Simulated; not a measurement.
Two states of AgSnClF$_{5}$

```
CELL_PARAMETERS angstrom
2.83250 4.82997 -0.09849
-2.90891 4.87408 -0.02806
-0.03588 -3.29832 4.90169
ATOMIC_POSITIONS crystal
Sn 0.98828 0.00946 0.01091
Ag 0.50121 0.50554 0.50217
F 0.41528 0.80363 0.23799
Cl 0.00890 0.42766 0.25011
F 0.82883 0.01631 0.26166
F 0.56514 0.20186 0.76000
F 0.96845 0.57328 0.74674
F 0.19195 0.96690 0.75040
```

The numbers come from plane-wave PAW DFT: PBE, 420 eV, 4×4×4 (shifted by 0.5, 0.5, 0.5 steps) k points, fermi-dirac occupations (width 0.1 eV). Nothing was relaxed. The cell carries a charge of +2 e on a uniform background.

State A: no moments (no spin polarisation). State B: Ag2 up, F3 up, Cl4 up, F6 up, F7 up, F8 up (collinear spin).

Problem. Which state is lower, and how do they differ?

Solution. State B is lower by 26.0 meV an atom at zero smearing; in free energy at this smearing B lies -15.7 meV an atom from A.

```tsv
state	free energy (meV/atom)	largest moment in a small sphere (μB)	net moment (μB/cell)	gap on mesh (eV)	pressure (GPa)	largest force (eV/Å)
A	15.7	0.00	0.00	metal	n/a	7.05
B	0.0	0.60	2.83	metal	n/a	6.95
```

Origin: a cell with a point defect, so it need not be a known compound. Caveats: the k mesh is coarse if the cell is a metal; atoms or cell far from equilibrium; charged cell with a uniform background; odd electron count without spin polarisation, so a magnetic state may lie lower.

Of two timed runs behind this (inputs of 8 atoms), the shorter needed 67 s of wall time and the longer 1.8 min, on one thread (processor not recorded). The program was a development build.
